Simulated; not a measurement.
**Ti3AlN: what a guessed cell relaxes into**

Where does this trial cell of Ti3AlN go when cell and atoms are let free?

Program: an electronic-structure code. Level of theory: DFT PBE, scalar-relativistic, plane waves, PAW. These are calculated values, not measurements.

### Step 1. The system as given

The structure is cubic, space group Pm-3m (No. 221). The conventional cell has a = 4.117 Å, b = 4.117 Å, c = 4.117 Å, α = 90.00°, β = 90.00°, γ = 90.00°. Around Ti (site symmetry 4/mmm) lie 2 Al at 2.06 Å and 8 Ti at 2.91 Å and 4 N at 2.91 Å. Around Al (site symmetry m-3m) lie 6 Ti at 2.06 Å. N (site symmetry m-3m) has 12 Ti at 2.91 Å as nearest neighbours.

As a file:

```
CELL_PARAMETERS angstrom
4.11665 0.00000 0.00000
0.00000 4.11665 0.00000
0.00000 0.00000 4.11665
ATOMIC_POSITIONS crystal
Ti 0.00000 0.50000 0.50000
Ti 0.50000 0.00000 0.50000
Ti 0.50000 0.50000 0.00000
Al 0.50000 0.50000 0.50000
N 0.00000 0.00000 0.00000
```

The cell is invented: species swapped into a database cell of Ca3SbN (Pm-3m, No. 221), with Ti on the Ca sites and Al on the Sb sites. Lengths come from tabulated atomic sizes and are only a guess.

### Step 2. A first look at the guess

The input, input.yaml:

```yaml
crystal:
  lattice:
    - [4.11664904, 0.0, 0.0]
    - [0.0, 4.11664904, 0.0]
    - [0.0, 0.0, 4.11664904]
  atoms:
    - { symbol: Ti, position: [0.0, 0.5, 0.5], spin: 1.0 }
    - { symbol: Ti, position: [0.5, 0.0, 0.5], spin: 1.0 }
    - { symbol: Ti, position: [0.5, 0.5, 0.0], spin: 1.0 }
    - { symbol: Al, position: [0.5, 0.5, 0.5] }
    - { symbol: "N", position: [0.0, 0.0, 0.0] }
basis:
  ecutwfc: 420
kpoints:
  mp_grid: { grid: [4, 4, 4] }
hamiltonian:
  xc: pbe
scf:
  occupations: { method: gaussian, width: 0.1 }
  lower_state_search: "off"
output:
  forces: true
  stress: true
  eigenvalues: true
  populations: true
magnetization:
  spin_polarized: true
```

Started as:

```sh
$ dft run input.yaml --threads 1 --pin off --max-ram 2560MiB --backend cpu --events-out ev --progress --plain --runs-dir out
```

What it wrote:

```text
[... 52 lines left out ...]
SCF 1 converged in 17 iterations: F = -8408.526658 eV  dr2 = 3.06e-11
SCF converged after 17 iterations
Magnetization: 0.6117 μB (22.3059 up, 21.6941 down)
Absolute magnetization: 0.6653 μB (∫|ρ↑−ρ↓|, with the PAW one-centre terms)
Spin contamination: 0.0076 ħ² per cell (⟨S²⟩ above its minimum at these occupations)
Per-site moments (μB) at R_I (Å): [(0.1100577822919582, 0.8490588645000001), (0.11005778229195833, 0.8490588645000001), (0.11005778229195846, 0.8490588645000001), (0.0024374576679794756, 0.8490588645000001), (-0.02414725079059522, 1.2007505614290002)]
Free energy (F): -8408.526658 eV
Harris-Foulkes:  -8408.526658 eV  (|F-HF|=5.46e-12)
Internal energy: -8408.497002 eV  (E = F + TS)
E sigma→0 (E₀):  -8408.511830 eV
Entropy (-TS):   -0.029657 eV (-5.931 meV/atom)
Fermi energy:    12.596935 eV
--- Per-component energies (eV) ---
  E_band       = -451.485587
  E_kinetic    = 990.235923
  E_local      = -2915.267105  (includes V_loc(G=0)·N_el)
  E_nonlocal   = 96.108818
  E_hartree    = 1200.502061
  E_xc         = -396.817813
  E_vxc        = -476.833120  (∫ρ·V_xc dr)
  E_paw        = -3745.497227  (= ΣΔE_a)
  E_vpaw       = -546.734504  (= ΣTr[D̂ρ^β])
  E_aug_tail   = 0.000391  (compensation charges beyond the density's cutoff)
  E_ewald      = -3637.762050
  E_smearing   = -0.029657  (= −TS)
  E_closure    = 0.000000  (closes the sum)
  Σ components = -8408.526658   (vs F -8408.526658, Δ=0.00e0)
--- Forces (eV/Å), atoms counted from 1 ---
  atom   1  Ti     0.00000000    -0.00000000    -0.00000000
  atom   2  Ti     0.00000000    -0.00000000    -0.00000000
  atom   3  Ti     0.00000000    -0.00000000    -0.00000000
  atom   4  Al     0.00000000    -0.00000000    -0.00000000
  atom   5  N     -0.00000000     0.00000000     0.00000000
  max |Σ_I F_I| component: 1.11e-28 eV/Å
--- Stress (GPa, compression-positive) ---
       44.936179      -0.000000       0.000000
       -0.000000      44.936179       0.000000
        0.000000       0.000000      44.936179
  P = ⅓ Tr σ = 44.9362 GPa (449.362 kbar)
--- Band table (eV; the first three rows and the last of 20) ---
  k-point 0 ↑: bands = ["-44.1299", "-43.9987", "-43.9987", "-20.7313", "-20.7313", "-20.7313", "-20.3428", "-20.3428", "-20.3428", "-20.2191", "-20.2191", "-20.2191", "-0.7965", "5.1990", "10.2662", "10.2662", "10.2662", "10.2699", "10.2699", "10.2699", "11.1943", "11.1943", "11.4099", "13.8698", "13.8698", "14.3762", "14.3762", "14.3762", "15.2949"]
  k-point 1 ↑: bands = ["-44.1123", "-44.0132", "-43.9985", "-20.6940", "-20.6940", "-20.6791", "-20.3585", "-20.3585", "-20.3470", "-20.3055", "-20.2433", "-20.2433", "-0.6849", "5.5687", "9.1118", "9.8370", "9.8370", "10.3967", "10.8937", "10.8937", "11.4745", "11.6935", "12.2284", "12.8997", "13.8463", "13.8463", "13.8984", "14.1202", "14.7228"]
  k-point 2 ↑: bands = ["-44.0861", "-44.0364", "-43.9984", "-20.6467", "-20.6467", "-20.5777", "-20.4408", "-20.3886", "-20.3886", "-20.3513", "-20.2631", "-20.2631", "-0.5683", "5.9484", "8.8612", "9.6566", "9.6566", "10.3977", "10.5440", "11.5191", "11.5191", "12.4444", "12.7822", "12.7822", "12.8286", "12.9180", "13.8513", "13.9271", "14.6051"]
  k-point 9 ↓: bands = ["-43.8986", "-43.8986", "-43.8986", "-20.9618", "-20.4349", "-20.4349", "-20.4349", "-20.2486", "-20.2486", "-20.0203", "-20.0203", "-20.0203", "-0.5152", "8.6483", "8.6483", "8.6483", "9.5238", "9.5238", "9.5238", "10.2018", "12.6331", "13.0622", "13.0622", "13.0622", "13.5823", "13.5823", "13.5823", "15.0490", "15.0490"]
--- Löwdin populations: 5 sites ---
  site symbol       q [e]    m [muB]
     0     Ti     11.5089     0.1999
     1     Ti     11.5089     0.1999
     2     Ti     11.5089     0.1999
     3     Al      3.3121     0.0214
     4      N      5.7941    -0.0275
  spilling = 0.008340 (of n_electrons = 44.000000)
```

Wall time 2.8 s (1 thread of Intel Xeon 6975P-C (Granite Rapids), shared host); peak memory 0.38 GiB.

Per atom:

```
atom  moment in the atom's sphere (μB)  Löwdin electrons
 Ti1                              0.11             11.51
 Ti2                              0.11             11.51
 Ti3                              0.11             11.51
 Al4                              0.00              3.31
  N5                             -0.02              5.79
```

The Löwdin counts miss 0.37 of the 44 electrons, which the atomic orbitals do not span, so they are no charges.

Read-out: pressure 44.9 GPa, largest force 0.00 eV/Å, gap on this mesh none (metal). A guess like this is first relaxed loosely on the coarse mesh.

### Step 3. A loose first relaxation

Changes to input.yaml since step 2:

```diff
@@ -27 +27,6 @@
   spin_polarized: true
+relax:
+  adjacent_minimum: "off"
+  f_tol: 0.04
+  max_steps: 70
+  cell: { stress_tol: 0.4 }
```

Started as:

```sh
$ dft run input.yaml --threads 1 --pin off --max-ram 2560MiB --backend cpu --events-out ev --progress --plain --runs-dir out
```

What it wrote:

```text
Warning: RAYON_NUM_THREADS=1 ignored (pool sized by the plan → 1); use --threads N
Engine: dft, x86_64-unknown-linux-gnu
Pseudopotentials: kind: paw
Pseudopotential: Ti, paw, valence charge 12, recommended cutoff 420 eV (normal), Ti.paw
Pseudopotential: Al, paw, valence charge 3, recommended cutoff 420 eV (normal), Al.paw
Pseudopotential: N, paw, valence charge 5, recommended cutoff 420 eV (normal), N.paw
Functional definition: PBE
  parameter kappa = 0.804
  parameter beta = 0.06672455060314922
  exchange = pbe_x(kappa = kappa, mu = beta*pi^2/3)
  correlation = pbe_c(beta = beta)
Crystal: 5 atoms, lattice volume = 69.764 Å³
Basis set: ecut = 420 eV, 1357 PW (Γ), exchange–correlation on 60×60×60 points (8 copies of the dense FFT grid, shifted against one another)
Bands: 29, of which v1, the nominal top of the filled ones, is band 22 counted from 1 (21 counted from 0)
Symmetry: 48 space group operations
Space group: Pm-3m (ITA 221), of the structure as read, at distance tolerance 4.1e-5 Å
Magnetic group: BNS 221.92 (UNI 1594), of the structure as read, at distance tolerance 4.1e-5 Å
k-points: 10 of 64
Non-local potential: Ti, projectors of the file, l = 0: 3, l = 1: 2, l = 2: 3, l = 3: 1
Non-local potential: Al, projectors of the file, l = 0: 2, l = 1: 2, l = 2: 1
Non-local potential: N, projectors of the file, l = 0: 2, l = 1: 2, l = 2: 1
PAW form: soft (Blöchl's): semilocal exchange-correlation on the pseudo side does not see the compensation charge
PAW one-centre angular grid: Ti, 590 points (default); XC on 64 Gauss nodes
PAW one-centre angular grid: Al, 110 points (default); XC on 64 Gauss nodes
PAW one-centre angular grid: N, 110 points (default); XC on 64 Gauss nodes
Initial density: superposition of atomic densities (chi_scale 0.1, normalization cell, long waves kept (reshape's long-wave potential 0.01 eV rms))
Starting moments: Σ|m| = 3 μB on 3 of 5 sites
Initial wavefunctions: pseudopotential atomic-orbital guess
Functional: x = pbe(κ = 0.804, μ = 0.2195149727645171), c = pbe(β = 0.06672455060314922)
SCF iter   1: F=—  HF=-8419.400919 eV  |F-HF|=—  |Δ(HF+E_count)|=         —  Δρ=1.21e-1 (↑1.02e-1 ↓1.21e-1)  dr2=7.06e1  dr2_m=7.66e-1  M=1.348 μB ∫|m|=1.419 μB  β_m=0.30  ethr=3.10e-3  ⟨swp⟩=4.8  Hψ=2289  notcnv=0
preconditioner: auto → Kerker (q_TF=auto, 2.527 Å⁻¹)  [metal: Δε(μ)=0.030 eV  Ē_g=4.576 eV  σ=0.100 eV  W_gap=0.16  n_scr=18 (ndim 8)  ℏωp=19.9 eV  f_vac=0.000  D(μ)=7.83/eV (n_scr^D=92)]
spin=Collinear: Kerker preconditioning applied to the charge; magnetization (m = ρ↑ − ρ↓) channel mixes plain (no charge-response kernel on spin).
SCF iter   2: F=—  HF=-8411.062640 eV  |F-HF|=—  |Δ(HF+E_count)|=    8.34e0  Δρ=4.98e-2 (↑4.98e-2 ↓4.73e-2)  dr2=9.38e0  dr2_m=6.41e-1  M=0.947 μB ∫|m|=1.131 μB  β_m=0.30  ethr=3.10e-3  ⟨swp⟩=4.3  Hψ=1469  notcnv=0  defer=24
SCF iter   3: F=—  HF=-8409.645046 eV  |F-HF|=—  |Δ(HF+E_count)|=    1.42e0  Δρ=3.51e-2 (↑3.51e-2 ↓3.41e-2)  dr2=3.72e0  dr2_m=3.58e-1  M=0.888 μB ∫|m|=1.045 μB  β_m=0.30  ethr=3.10e-3  ⟨swp⟩=2.6  Hψ=1048  notcnv=0  defer=23
SCF iter   4: F=—  HF=-8408.568273 eV  |F-HF|=—  |Δ(HF+E_count)|=    1.08e0  Δρ=2.18e-2 (↑1.35e-2 ↓2.18e-2)  dr2=3.37e-1  dr2_m=1.45e-1  M=1.090 μB ∫|m|=1.205 μB  β_m=0.30  ethr=3.10e-3  ⟨swp⟩=3.4  Hψ=1163  notcnv=0  defer=25
SCF iter   5: F=—  HF=-8408.517859 eV  |F-HF|=—  |Δ(HF+E_count)|=   5.04e-2  Δρ=1.39e-2 (↑1.39e-2 ↓1.38e-2)  dr2=9.53e-2  dr2_m=9.52e-2  M=1.013 μB ∫|m|=1.113 μB  β_m=0.30  ethr=7.65e-4  ⟨swp⟩=2.8  Hψ=908  notcnv=0  defer=21
SCF iter   6: F=—  HF=-8408.505002 eV  |F-HF|=—  |Δ(HF+E_count)|=   1.29e-2  Δρ=1.23e-2 (↑1.23e-2 ↓8.66e-3)  dr2=2.65e-2  dr2_m=6.39e-2  M=0.927 μB ∫|m|=1.025 μB  β_m=0.30  ethr=2.16e-4  ⟨swp⟩=2.0  Hψ=877  notcnv=0  defer=21
SCF iter   7: F=—  HF=-8408.509262 eV  |F-HF|=—  |Δ(HF+E_count)|=   4.26e-3  Δρ=8.18e-3 (↑7.97e-3 ↓8.18e-3)  dr2=5.75e-3  dr2_m=4.06e-2  M=0.857 μB ∫|m|=0.960 μB  β_m=0.30  ethr=6.03e-5  ⟨swp⟩=2.4  Hψ=980  notcnv=0  defer=21
Mixer restart at iter 7: flushing history
spin-set hold released at iteration 7 (site moments contracting): the magnetisation degrees of freedom join the quasi-Newton model from the next iteration; the mixer history was flushed
SCF iter   8: F=—  HF=-8408.515261 eV  |F-HF|=—  |Δ(HF+E_count)|=   6.00e-3  Δρ=6.51e-3 (↑6.51e-3 ↓6.25e-3)  dr2=1.24e-3  dr2_m=2.57e-2  M=0.813 μB ∫|m|=0.913 μB  β_m=0.65  ethr=1.31e-5  ⟨swp⟩=2.0  Hψ=647  notcnv=0  defer=21
SCF iter   9: F=—  HF=-8408.528934 eV  |F-HF|=—  |Δ(HF+E_count)|=   1.37e-2  Δρ=3.06e-3 (↑2.21e-3 ↓3.06e-3)  dr2=2.45e-2  dr2_m=6.96e-4  M=0.681 μB ∫|m|=0.771 μB  β_m=0.53  ethr=2.82e-6  ⟨swp⟩=3.1  Hψ=1133  notcnv=0  defer=21
SCF iter  10: F=—  HF=-8408.526364 eV  |F-HF|=—  |Δ(HF+E_count)|=   2.57e-3  Δρ=3.95e-4 (↑3.89e-4 ↓3.95e-4)  dr2=1.54e-5  dr2_m=9.48e-5  M=0.658 μB ∫|m|=0.737 μB  β_m=0.77  ethr=2.82e-6  ⟨swp⟩=3.1  Hψ=1063  notcnv=0  defer=20
SCF iter  11: F=—  HF=-8408.526470 eV  |F-HF|=—  |Δ(HF+E_count)|=   1.06e-4  Δρ=3.05e-4 (↑2.85e-4 ↓3.05e-4)  dr2=7.94e-6  dr2_m=5.46e-5  M=0.648 μB ∫|m|=0.719 μB  β_m=0.88  ethr=3.49e-8  ⟨swp⟩=2.6  Hψ=1137  notcnv=0  defer=20
SCF iter  12: F=—  HF=-8408.526639 eV  |F-HF|=—  |Δ(HF+E_count)|=   1.70e-4  Δρ=1.09e-4 (↑8.70e-5 ↓1.09e-4)  dr2=2.73e-6  dr2_m=5.59e-6  M=0.623 μB ∫|m|=0.682 μB  β_m=0.94  ethr=1.80e-8  ⟨swp⟩=3.0  Hψ=1159  notcnv=0  defer=20
SCF iter  13: F=—  HF=-8408.526657 eV  |F-HF|=—  |Δ(HF+E_count)|=   1.79e-5  Δρ=4.10e-5 (↑4.10e-5 ↓2.86e-5)  dr2=1.88e-6  dr2_m=4.05e-7  M=0.615 μB ∫|m|=0.669 μB  β_m=0.97  ethr=6.20e-9  ⟨swp⟩=3.0  Hψ=1120  notcnv=0  defer=20
SCF iter  14: F=—  HF=-8408.526658 eV  |F-HF|=—  |Δ(HF+E_count)|=   1.04e-6  Δρ=1.11e-5 (↑9.34e-6 ↓1.11e-5)  dr2=2.90e-7  dr2_m=6.49e-9  M=0.612 μB ∫|m|=0.665 μB  β_m=0.96  ethr=4.27e-9  ⟨swp⟩=2.0  Hψ=980  notcnv=0  defer=20
iter 15 did not close the SCF: its close was put off for a magnetic moment that had not settled (scf_convergence_deferred on its scf_iter line)
SCF iter  15: F=-8408.526658 eV  HF=-8408.526658 eV  |F-HF|=3.19e-9  |Δ(HF+E_count)|=   7.77e-9  Δρ=3.05e-6 (↑3.05e-6 ↓2.27e-6)  dr2=1.69e-8  dr2_m=2.15e-9  M=0.612 μB ∫|m|=0.665 μB  β_m=0.98  ethr=2.27e-10  ⟨swp⟩=8.8  Hψ=2573  notcnv=0
iter 16 did not close the SCF: its close was put off for a magnetic moment that had not settled (scf_convergence_deferred on its scf_iter line)
SCF iter  16: F=-8408.526658 eV  HF=-8408.526658 eV  |F-HF|=6.29e-10  |Δ(HF+E_count)|=   4.39e-9  Δρ=1.13e-6 (↑9.02e-7 ↓1.13e-6)  dr2=1.97e-10  dr2_m=6.29e-10  M=0.612 μB ∫|m|=0.665 μB  β_m=0.99  ethr=3.84e-11  ⟨swp⟩=1.4  Hψ=1496  notcnv=0
SCF iter  17: F=-8408.526658 eV  HF=-8408.526658 eV  |F-HF|=5.46e-12  |Δ(HF+E_count)|=   2.02e-9  Δρ=2.28e-7 (↑2.28e-7 ↓2.04e-7)  dr2=3.06e-11  dr2_m=2.64e-11  M=0.612 μB ∫|m|=0.665 μB  ethr=1.00e-12  ⟨swp⟩=1.0  Hψ=1681  notcnv=0
SCF 1 converged in 17 iterations: F = -8408.526658 eV  dr2 = 3.06e-11
relax step   1: F+E_penalty+E_count = -8408.52665841 eV  Δ(F+E_penalty+E_count) = +0.000e0 eV  max|allowed force component| = 2.743e-29 eV/Å  Δτ_max = 0.0000 Å  P = +44.936 GPa  Ω = 69.764 Å³  (17 SCF iters, dr2 threshold 1.00e-7 eV, accepted)
[... from here on, the SCF cycles and remarks between the steps are left out ...]
relax step   2: F+E_penalty+E_count = -8410.66616332 eV  Δ(F+E_penalty+E_count) = -2.140e0 eV  max|allowed force component| = 1.003e-29 eV/Å  Δτ_max = 0.0000 Å  P = +21.264 GPa  Ω = 80.472 Å³  energy of the carried Pulay correction = -9.671e-3 eV  (12 SCF iters, dr2 threshold 5.00e-7 eV, accepted)
relax step   3: F+E_penalty+E_count = -8411.59886398 eV  Δ(F+E_penalty+E_count) = -9.327e-1 eV  max|allowed force component| = 7.139e-30 eV/Å  Δτ_max = 0.0000 Å  P = +5.778 GPa  Ω = 92.224 Å³  energy of the carried Pulay correction = -1.883e-2 eV  (15 SCF iters, dr2 threshold 5.00e-7 eV, accepted)
relax step   4: F+E_penalty+E_count = -8411.69655512 eV  Δ(F+E_penalty+E_count) = -9.769e-2 eV  max|allowed force component| = 1.302e-29 eV/Å  Δτ_max = 0.0000 Å  P = +0.469 GPa  Ω = 97.530 Å³  energy of the carried Pulay correction = -2.255e-2 eV  (11 SCF iters, dr2 threshold 5.00e-7 eV, accepted)
relax step   5: F+E_penalty+E_count = -8411.69695820 eV  Δ(F+E_penalty+E_count) = -4.031e-4 eV  max|allowed force component| = 4.792e-30 eV/Å  Δτ_max = 0.0000 Å  P = +0.009 GPa  Ω = 98.027 Å³  energy of the carried Pulay correction = -2.288e-2 eV  (8 SCF iters, dr2 threshold 5.00e-7 eV, accepted)
relax step   6: F+E_penalty+E_count = -8411.86908431 eV  Δ(F+E_penalty+E_count) = -1.721e-1 eV  max|allowed force component| = 1.475e-29 eV/Å  Δτ_max = 0.0000 Å  P = +2.526 GPa  Ω = 98.027 Å³  stress off target by 2.53e0 GPa  SCF on the basis re-selected at this cell (its energy is not comparable with the rows above)  (8 SCF iters)
relax step   7: F+E_penalty+E_count = -8411.89407159 eV  Δ(F+E_penalty+E_count) = -2.499e-2 eV  max|allowed force component| = 1.313e-29 eV/Å  Δτ_max = 0.0000 Å  P = +0.653 GPa  Ω = 100.800 Å³  energy of the carried Pulay correction = -2.139e-3 eV  (9 SCF iters, dr2 threshold 5.00e-7 eV, accepted)
relax step   8: F+E_penalty+E_count = -8411.89530384 eV  Δ(F+E_penalty+E_count) = -1.232e-3 eV  max|allowed force component| = 4.849e-29 eV/Å  Δτ_max = 0.0000 Å  P = +0.040 GPa  Ω = 101.804 Å³  energy of the carried Pulay correction = -3.060e-3 eV  (10 SCF iters, dr2 threshold 5.00e-7 eV, accepted)
relax step   9: F+E_penalty+E_count = -8411.89844639 eV  Δ(F+E_penalty+E_count) = -3.143e-3 eV  max|allowed force component| = 2.447e-29 eV/Å  Δτ_max = 0.0000 Å  P = +0.030 GPa  Ω = 101.804 Å³  stress off target by 3.00e-2 GPa  SCF on the basis re-selected at this cell (its energy is not comparable with the rows above)  (5 SCF iters)
basis re-selected at this cell: Δ(F+E_penalty+E_count) = -3.143e-3 eV, ΔP = -0.010 GPa vs the last step (what re-selecting the basis moved, of the pressure what is left beyond the Pulay correction that the steps carried, after the strain that the cell walked since its last selection, with what the two solves' SCF thresholds leave and, on support functions, any second-order correction that the steps lacked; it is no measure of the basis error at this ecutwfc). This SCF's stress stands 3.00e-2 GPa from its target on what of the cell is left free (relax.cell.stress_tol is 4.00e-1 GPa) and its largest allowed force component is 2.45e-29 eV/Å (relax.f_tol is 4.00e-2 eV/Å): within both
SCF converged after 5 iterations
Magnetization: 2.5208 μB (23.2604 up, 20.7396 down)
Absolute magnetization: 3.4144 μB (∫|ρ↑−ρ↓|, with the PAW one-centre terms)
Spin contamination: 0.1244 ħ² per cell (⟨S²⟩ above its minimum at these occupations)
Per-site moments (μB) at R_I (Å): [(0.579433032302247, 0.9630493033679655), (0.579433032302247, 0.9630493033679659), (0.5794330323022467, 0.9630493033679659), (-0.0008419449187414133, 0.9630493033679655), (-0.43416516254073384, 1.3619573860569383)]
Free energy (F): -8411.898446 eV
Harris-Foulkes:  -8411.898446 eV  (|F-HF|=2.49e-9)
Internal energy: -8411.876976 eV  (E = F + TS)
E sigma→0 (E₀):  -8411.887711 eV
Entropy (-TS):   -0.021471 eV (-4.294 meV/atom)
Fermi energy:    7.575042 eV
--- Per-component energies (eV) ---
  E_band       = -673.640514
  E_kinetic    = 952.860895
  E_local      = -3529.706817  (includes V_loc(G=0)·N_el)
  E_nonlocal   = 90.486203
  E_hartree    = 1405.251095
  E_xc         = -384.795143
  E_vxc        = -460.763577  (∫ρ·V_xc dr)
  E_paw        = -3738.791922  (= ΣΔE_a)
  E_vpaw       = -537.021448  (= ΣTr[D̂ρ^β])
  E_aug_tail   = 0.000428  (compensation charges beyond the density's cutoff)
  E_ewald      = -3207.181714
  E_smearing   = -0.021471  (= −TS)
  E_closure    = 0.000000  (closes the sum)
  Σ components = -8411.898446   (vs F -8411.898446, Δ=0.00e0)
--- Forces (eV/Å), atoms counted from 1 ---
  atom   1  Ti     0.00000000    -0.00000000    -0.00000000
  atom   2  Ti     0.00000000     0.00000000    -0.00000000
  atom   3  Ti    -0.00000000     0.00000000    -0.00000000
  atom   4  Al     0.00000000    -0.00000000    -0.00000000
  atom   5  N      0.00000000    -0.00000000    -0.00000000
  max |Σ_I F_I| component: 1.77e-29 eV/Å
--- Stress (GPa, compression-positive) ---
        0.030038       0.000000      -0.000000
        0.000000       0.030038       0.000000
       -0.000000       0.000000       0.030038
  P = ⅓ Tr σ = 0.0300 GPa (0.300 kbar)
--- Band table (eV; the first three rows and the last of 20) ---
  k-point 0 ↑: bands = ["-49.9861", "-49.9608", "-49.9608", "-26.3430", "-26.3430", "-26.3430", "-26.3030", "-26.3030", "-26.3030", "-26.0958", "-26.0958", "-26.0958", "-4.2659", "0.5786", "6.1002", "6.1002", "6.1002", "6.2034", "6.2572", "6.2572", "6.2572", "6.4929", "6.4929", "8.2360", "8.2360", "8.5238", "8.5238", "8.5238", "8.7681"]
[... 3 lines left out ...]
--- Relaxed structure (7 steps of the walk, 7 accepted, 2 SCFs on fresh bases) ---
  F+E_penalty+E_count = -8411.89844639 eV   max|allowed force component| = 2.447e-29 eV/Å   (the final SCF, on the basis selected at the relaxed cell)
  cell:  # Å, volume = 101.8037 Å³
    - [4.6693299557234695, -7.543225615516678e-34, -3.85185988877447e-34]
    - [9.774094467765222e-33, 4.66932995572347, -4.49383653690355e-34]
    - [6.4197664812907865e-34, -6.419766481290786e-35, 4.66932995572347]
  atoms:
    - { symbol: Ti, position: [5.506857681206246e-36, 0.5, 0.5] }
    - { symbol: Ti, position: [0.49999999999999994, -1.3401644810840043e-37, 0.5] }
    - { symbol: Ti, position: [0.49999999999999994, 0.5, -3.4113277671378733e-37] }
    - { symbol: Al, position: [0.49999999999999994, 0.5, 0.5] }
    - { symbol: N, position: [8.674519179522273e-36, -3.167661497986919e-37, 6.335322995826021e-37] }
--- Löwdin populations: 5 sites ---
  site symbol       q [e]    m [muB]
     0     Ti     11.3206     0.9544
     1     Ti     11.3206     0.9544
     2     Ti     11.3206     0.9544
     3     Al      3.8683     0.0064
     4      N      5.7709    -0.4801
  spilling = 0.009069 (of n_electrons = 44.000000)
```

It took 24 s on 1 thread of Intel Xeon 6975P-C (Granite Rapids), shared host; peak memory 0.43 GiB.

Step by step:

| step | E - E(step 1) (eV/cell) | largest force component (eV/Å) | pressure (GPa) | volume (Å³) |
| --- | --- | --- | --- | --- |
| 1 | 0.0000 | 0.0000 | 44.94 | 69.76 |
| 2 | -2.1395 | 0.0000 | 21.26 | 80.47 |
| 3 | -3.0722 | 0.0000 | 5.78 | 92.22 |
| 4 | -3.1699 | 0.0000 | 0.47 | 97.53 |
| 5 | -3.1703 | 0.0000 | 0.01 | 98.03 |
| 6 | -3.3424 | 0.0000 | 2.53 | 98.03 |
| 7 | -3.3674 | 0.0000 | 0.65 | 100.80 |
| 8 | -3.3686 | 0.0000 | 0.04 | 101.80 |
| 9 | -3.3718 | 0.0000 | 0.03 | 101.80 |

Step 1 is the start. Steps 6, 9 each repeat the geometry before them on a plane-wave basis chosen anew, so the energy can jump there without any move.

|  | before | after | change |
| --- | --- | --- | --- |
| a (Å) | 4.117 | 4.669 | +13.4 % |
| b (Å) | 4.117 | 4.669 | +13.4 % |
| c (Å) | 4.117 | 4.669 | +13.4 % |
| volume (Å³/atom) | 13.95 | 20.36 | +45.9 % |
| shortest distance (Å) | 2.058 | 2.335 | +13.4 % |
| space group (0.01 Å) | Pm-3m | Pm-3m | same |

Forces and stress were held to the start's 48 operations: a distortion of lower symmetry was not tested.

Site by site:

```
atom  moment in the atom's sphere (μB)  Löwdin electrons
 Ti1                              0.58             11.32
 Ti2                              0.58             11.32
 Ti3                              0.58             11.32
 Al4                              0.00              3.87
  N5                             -0.43              5.77
```

The Löwdin counts miss 0.40 of the 44 electrons, which the atomic orbitals do not span, so they are no charges.

[end of part 1 of 2]
